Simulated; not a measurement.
The system is CrN.

```
Cr N
1.0
     2.89625    0.00000    0.00000
    -1.44812    2.50822    0.00000
     0.00000    0.00000    2.82659
Cr N
1 1
Cartesian
  0.0000 0.0000 0.0000
  1.4481 0.8361 1.4133
```

The cell comes from a database or a generator and needn't be the stable form of this composition.

Base run:

* Program: an electronic-structure code
* Functional: PBE
* Potentials or basis: built-in PAW
* Cutoff: 420 eV (not typed: the program's choice for these potentials)
* k mesh: 9 × 9 × 8
* Occupations: fermi-dirac, width 0.05 eV
* Spin: collinear spin, ferromagnetic start
* Starting moments: [3.0, 0.0] μB
* Fixed moment: 3 μB

Its results: pressure -14.5 GPa; site moments Cr +2.68; N -0.21 μB.

Task: The run is repeated on the same cell with these changes: fixed moment from 3 μB to 0.8 μB; moments at the start from [3.0, 0.0] to [0.8, 0.0]. What comes out?

Result: Pressure -47.7 GPa; site moments Cr +0.85; N -0.13 μB.

Caveats: the total moment is fixed, so each spin has its own Fermi level; a cell with one magnetic atom can't hold antiferromagnetic order, which such compounds often take; the thresholds are loose for stress; the pressure on the cell as given is tens of GPa (some runs).

Run times: of two timed runs behind this (PBE single point; inputs of 2 atoms), the shorter took 2.5 s of wall time and the longer 3.5 s, on 2 threads of Arm Neoverse V1. Launch command: `dft run input.yaml --threads 2 --pin off --max-ram 5632MiB --backend cpu --events-out ev --progress --plain --runs-dir out`. The hosts were shared with other jobs. The program was a development build.
